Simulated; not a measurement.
# AgHgS: reading a single point

```
Hg Ag S
1.0
     2.20740    3.59851    0.00000
     2.20740   -3.59851    0.00000
     0.00000    0.00000   -8.66536
Hg Ag S
2 2 2
Direct
  0.43280 0.56720 0.75140
  0.56720 0.43280 0.25140
  0.99500 0.00500 0.50000
  0.00500 0.99500 0.00000
  0.78590 0.21410 0.75160
  0.21410 0.78590 0.25160
```

Level: PBE, no spin polarisation; 420 eV; 9×9×4 Γ-centred mesh; fermi-dirac occupations (width 0.1171 eV); the program, fixed geometry.

**Question.** Describe some of the short contacts.

**Answer.** Hg–S at 2.45 Å: least valence density 0.54 e/Å³ and ELF 0.38 there. Ag–S at 2.65 Å: least valence density 0.33 e/Å³ and ELF 0.25 there. Both are smooth PAW fields, read partly inside the augmentation spheres.

**Question.** Is there a gap?

**Answer.** It is a metal, with about 3.5 states/eV a cell as the mean within 0.25 eV of the Fermi level.

**Question.** Is it stable against the elements?

**Answer.** 0.37 eV an atom against the elements' usual phases (free molecules for gases, crystals otherwise, with no correction for O₂ or N₂), so at this geometry it isn't bound against them. Relaxing would lower it.

**Question.** Which atom feels the largest force, and which way?

**Answer.** The largest is on Hg1 (and as large on other atoms): 0.31 eV/Å, components (0.00, 0.31, -0.01). It makes 116° with the line to a nearest neighbour, S5 at 2.45 Å.

Origin: a known structure type with other elements, at an estimated volume, so it need not be a known compound. Caveats: many states at the Fermi level without spin polarisation, so a magnetic state may lie lower.

Timing: the run behind this (6 atoms in its input) took 1.8 min of wall time on one thread (processor not recorded). The program was a development build.
